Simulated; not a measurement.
MgCl₂, 3R-MoS2 type, relaxed with r2SCAN+rVV10, was run in a plane-wave code under altered settings. All numbers are computed, without spin polarisation but where a row says otherwise.

```
CELL_PARAMETERS angstrom
1.75551 1.01354 6.20208
-1.75551 1.01354 6.20208
0.00000 -2.02708 6.20208
ATOMIC_POSITIONS crystal
Mg 0.00000 0.00000 0.00000
Cl 0.41565 0.41565 0.41565
Cl 0.25101 0.25101 0.25101
```

The base run's other keys:
```yaml
kpoints:
  mp_grid: { grid: [4, 4, 4] }
hamiltonian:
  xc: hse06
scf:
  occupations: { method: fixed }
  n_extra_bands: 4
```

It takes 14 iterations with 1275 plane waves at 420 eV and 13 k points, and leaves a mean stress of +0.86 GPa. The gap over this mesh is 5.951 eV. It ran on 4 threads of Arm Neoverse N1, on a shared host.

Outcomes, with energy and stress as changes against the base:
```tsv
setting	outcome	ΔF (meV/atom)	Δ mean stress (GPa)	gap on the mesh (eV)	iterations	wall time
PBE hybrid, exx coeff 0.05, omega 0.1 1/Å	converged	–	+0.9	4.945	11	14 s
PBE hybrid, exx coeff 0.3, omega 0.1 1/Å	converged	–	-0.3	6.645	14	17 s
PBE hybrid, exx coeff 0.75, omega 0.5 1/Å	converged	–	-1.5	6.823	18	18 s
PBE hybrid, exx coeff 0.2, unscreened	converged	–	+0.2	6.267	12	15 s
```
A dash marks a value that wasn't obtained or can't be compared. Stress is positive in compression. The base took 18 s.

- PBE hybrid, exx coeff 0.05, omega 0.1 1/Å. That is 5 % exact exchange, screened with ω = 0.1 1/Å, against HSE06's 25 % screened at 0.208 1/Å. The mean stress moves by +0.9 GPa and the gap on the mesh by -1.005 eV (to 4.945). Totals of different functionals aren't comparable. The program warns that on this mesh the truncation of the exchange isn't bounded, so part of the change can be an error of the mesh.
- PBE hybrid, exx coeff 0.3, omega 0.1 1/Å. That is 30 % exact exchange, screened with ω = 0.1 1/Å, against HSE06's 25 % screened at 0.208 1/Å. The mean stress moves by -0.3 GPa and the gap on the mesh by +0.695 eV (to 6.645). Totals of different functionals aren't comparable. The program warns that on this mesh the truncation of the exchange isn't bounded, so part of the change can be an error of the mesh.
- PBE hybrid, exx coeff 0.75, omega 0.5 1/Å. That is 75 % exact exchange, screened with ω = 0.5 1/Å, against HSE06's 25 % screened at 0.208 1/Å. The mean stress moves by -1.5 GPa and the gap on the mesh by +0.873 eV (to 6.823). Totals of different functionals aren't comparable.
- PBE hybrid, exx coeff 0.2, unscreened. That is 20 % exact exchange, at all ranges, against HSE06's 25 % screened at 0.208 1/Å. The mean stress moves by +0.2 GPa and the gap on the mesh by +0.316 eV (to 6.267). Totals of different functionals aren't comparable.

The stress of a hybrid is loosely converged in these runs.

The meshes of the hybrids are coarse, so their gaps aren't converged to the digits shown.
